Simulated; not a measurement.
# From the elastic tensor of RbCl at -1.0 GPa (stress–strain coefficients) to moduli and sound speeds

The calculation used an electronic-structure code, DFT LDA, scalar-relativistic, plane waves, PAW. Cutoff 420 eV, 6×6×6 k-points (Γ-centred), fixed occupations. No spin polarisation.

It takes space group F-43m (No. 216, cubic). Conventional cell: a = 7.351 Å, b = 7.351 Å, c = 7.351 Å, α = 90.00°, β = 90.00°, γ = 90.00°. Rb (site symmetry -43m) is surrounded by 4 Cl at 3.18 Å. Around Cl (site symmetry -43m) lie 4 Rb at 3.18 Å.

The cell is the ideal cubic zincblende prototype; this isn't the usual structure of the compound.

Relaxed-ion constants (GPa, on the Cartesian axes of the calculation):
C11 = 9.6, C12 = 7.2, C13 = 7.2, C22 = 9.6, C23 = 7.2, C33 = 9.6, C44 = 3.7, C55 = 3.7, C66 = 3.7 GPa; the others vanish.

Density 2.022 g/cm³; 2 atoms in 99.32 Å³.

The values that follow are for a polycrystal of randomly turned grains, by Hill's mean where one number stands. In a crystal this anisotropic the Voigt and Reuss bounds lie far apart, so Hill's mean and the sound speeds and Debye temperature from it are rough.

With S = C⁻¹: B_V = (C11+C22+C33+2(C12+C13+C23))/9, G_V = (C11+C22+C33−C12−C13−C23+3(C44+C55+C66))/15, 1/B_R = S11+S22+S33+2(S12+S13+S23), 15/G_R = 4(S11+S22+S33−S12−S13−S23)+3(S44+S55+S66); Hill is their mean. Then v_l = √((B+4G/3)/ρ), v_t = √(G/ρ), v_m = [(2/v_t³+1/v_l³)/3]^(−1/3) and Θ = (ħ/k_B)·v_m·(6π²n/V)^(1/3) for n atoms in the volume V; E = 9BG/(3B+G), ν = (3B−2G)/(2(3B+G)) and A^U = 5G_V/G_R + B_V/B_R − 6.

```
Bulk modulus, Voigt / Reuss / Hill          : 8.0 / 8.0 / 8.0 GPa
Shear modulus, Voigt / Reuss / Hill         : 2.7 / 2.0 / 2.4 GPa
Young's modulus                             : 6 GPa
Poisson ratio                               : 0.366
Pugh ratio B/G                              : 3.39
Universal anisotropy index                  : 1.68
Longitudinal and transverse sound speeds    : 2346 and 1080 m/s
Debye temperature from the mean sound speed : 99 K
```

Cost: 1 run of about 2.3 core-minutes, on Intel Xeon Processor @ 2.50GHz (Skylake/Cascade Lake) (shared hosts).